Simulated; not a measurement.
**Where the states of AuCl lie**

```yaml
crystal:
  lattice:
    - [0.00000, 3.01140, 3.01140]
    - [3.01140, 0.00000, 3.01140]
    - [3.01140, 3.01140, 0.00000]
  atoms:
    - { symbol: Au, position: [0.00000, 0.00000, 0.00000] }
    - { symbol: Cl, position: [0.25000, 0.25000, 0.25000] }
```

The cell was built from the zincblende type and relaxed in the same program, and has space group F-43m; it needn't be a known or the stable phase.

Spin–orbit coupling is left out, though it moves levels of the heavy atoms by tenths of an eV or more.

All numbers below come from an electronic-structure code, DFT, PBE, all-electron LAPW, scalar-relativistic.

Sampling and basis: a Γ-centred 13×13×13 k mesh, Fermi–Dirac smearing of 0.08 eV, basis error target 0.25 meV/atom, no spin polarisation.

States per eV and cell, averaged over 0.4 eV, from -5.8 to 3.2 eV, with energies (bin centres) from the Fermi level; empty bins are left out. The partial columns, the largest 4 alone, are projections on Löwdin-orthogonalised atomic shells (those that the program's projection atoms carry: the occupied ones and, for some elements, an empty d or f shell; other empty shells have no column), summed over atoms of an element. Weights on diffuse s and p shells depend on that basis and aren't pure angular character.

| E (eV) | total | Au 5d | Cl 3p | Au 6s | Cl 3s |
| --- | --- | --- | --- | --- | --- |
| -5.7 | 0.51 | 0.07 | 0.34 | 0.10 | 0.00 |
| -5.3 | 4.47 | 0.54 | 3.07 | 0.82 | 0.02 |
| -4.9 | 7.27 | 2.33 | 4.86 | 0.05 | 0.00 |
| -4.5 | 2.75 | 0.71 | 2.02 | 0.01 | 0.00 |
| -2.5 | 7.54 | 7.41 | 0.05 | 0.03 | 0.01 |
| -2.1 | 5.33 | 5.05 | 0.15 | 0.04 | 0.05 |
| -1.7 | 2.81 | 2.30 | 0.36 | 0.06 | 0.05 |
| -1.3 | 3.57 | 2.57 | 0.83 | 0.08 | 0.04 |
| -0.9 | 3.99 | 2.60 | 1.23 | 0.09 | 0.03 |
| -0.5 | 1.56 | 0.95 | 0.58 | 0.01 | 0.00 |
| -0.1 | 0.22 | 0.12 | 0.09 | 0.01 | 0.00 |
| 0.3 | 0.11 | 0.02 | 0.03 | 0.05 | 0.01 |
| 0.7 | 0.19 | 0.01 | 0.05 | 0.11 | 0.01 |
| 1.1 | 0.30 | 0.01 | 0.07 | 0.19 | 0.02 |
| 1.5 | 0.48 | 0.01 | 0.11 | 0.32 | 0.02 |
| 1.9 | 0.82 | 0.01 | 0.18 | 0.56 | 0.03 |
| 2.3 | 0.93 | 0.01 | 0.21 | 0.63 | 0.02 |
| 2.7 | 1.06 | 0.01 | 0.26 | 0.72 | 0.02 |
| 3.1 | 1.09 | 0.01 | 0.28 | 0.74 | 0.01 |

(1) Which of the resolved shells contributes most within 0.3 eV of the Fermi level?

(2) Where is the centre of the filled Au 5d states between -14 eV and the top of the filled states?

Answers

(1) Au 5d, with 50 % of all states there; Cl 3p follows with 38 %.

(2) -2.29 eV from the Fermi level.

Time and hardware: the run behind this (2 atoms in its input) needed 65 s (wall time) on one thread of Arm Neoverse V2, with a peak memory of 0.48 GiB. Launch command: `dft run input.yaml --threads 1 --pin off --max-ram 2048MiB --backend cpu --events-out ev --progress --plain --runs-dir out`. The host was shared with other jobs. The program was a development build.
